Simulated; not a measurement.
Level of theory: DFT PBE, scalar-relativistic, plane waves, PAW. All cells share a 420 eV cutoff and Γ-centred k meshes spaced at most about 0.3 Å⁻¹ (about 0.25 or finer for metals, 2π included). No spin polarisation in the final relaxations.

Temperature and zero-point effects are left out.

Compare these two cells of ScAs5, each relaxed at this level.

A.

```
CELL_PARAMETERS angstrom
4.00688 2.31337 2.70254
-4.00688 2.31337 2.70254
0.00000 -4.62675 2.70254
ATOMIC_POSITIONS crystal
Sc 0.50000 0.50000 0.50000
As 0.15513 0.15513 0.15513
As 0.84487 0.84487 0.84487
As 0.50000 0.00000 0.50000
As 0.50000 0.50000 0.00000
As 0.00000 0.50000 0.50000
```

B.

```
CELL_PARAMETERS angstrom
5.35704 0.00000 0.00000
-2.67852 4.63933 0.00000
0.00000 0.00000 5.10709
ATOMIC_POSITIONS crystal
Sc 0.00000 0.00000 0.00000
As 0.00000 0.50000 0.50000
As 0.33333 0.66667 0.00000
As 0.66667 0.33333 0.00000
As 0.50000 0.00000 0.50000
As 0.50000 0.50000 0.50000
```

Question: Which is lower in energy, and by how much?

Answer: A is lower, by 82 meV/atom. A has space group R-3m (No. 166), 25.1 Å³/atom and no gap on its mesh; B has the CaCu5 type, space group P6/mmm (No. 191), 21.2 Å³/atom and no gap. Counting As atoms around Sc (those within 1.25 times the shortest such distance or 1.15 times the sum of covalent radii; a plus sign parts nearer from farther groups), A has Sc 8 and B has Sc 6+12. A holds As–As pairs (shortest 2.52 Å); in B the shortest As–As distance is 2.68 Å, near bonding range too. The lower one is the more open, so pressure narrows the difference. Even the lower one lies +0.11 eV/atom against the reference forms of the elements (uncorrected), so neither is stable at this level. In A, Sc is surrounded by 8 As at 2.68–2.80 Å; around As on a site of symmetry 3m lie 1 As at 2.52 Å, 3 As at 2.73 Å and 1 Sc at 2.80 Å; As on a site of symmetry 2/m has 2 Sc at 2.68 Å and 2 As at 2.73 Å. In B, around Sc lie 6 As at 3.09 Å and 12 As at 3.70 Å; As on a site of symmetry mmm is surrounded by 4 As at 2.68 Å and 4 As at 2.99 Å; As on a site of symmetry -6m2 is surrounded by 9 As at 2.99–3.09 Å and 3 Sc at 3.09 Å. Both come from invented guesses. A third cell relaxed alike, in P-6m2, lies 187 meV/atom below the lower of the two.

Cells relaxed within their symmetry can be saddle points.

Timing: 3 of the runs behind this (PBE cell relaxation; inputs of 6 atoms) took 2 to 7.4 min of wall time each, on one thread of Arm Neoverse V1. Launch command: `dft run input.yaml --threads 1 --pin off --max-ram 2560MiB --backend cpu --events-out ev --progress --plain --runs-dir out`. The hosts were shared with other jobs. The program was a development build.
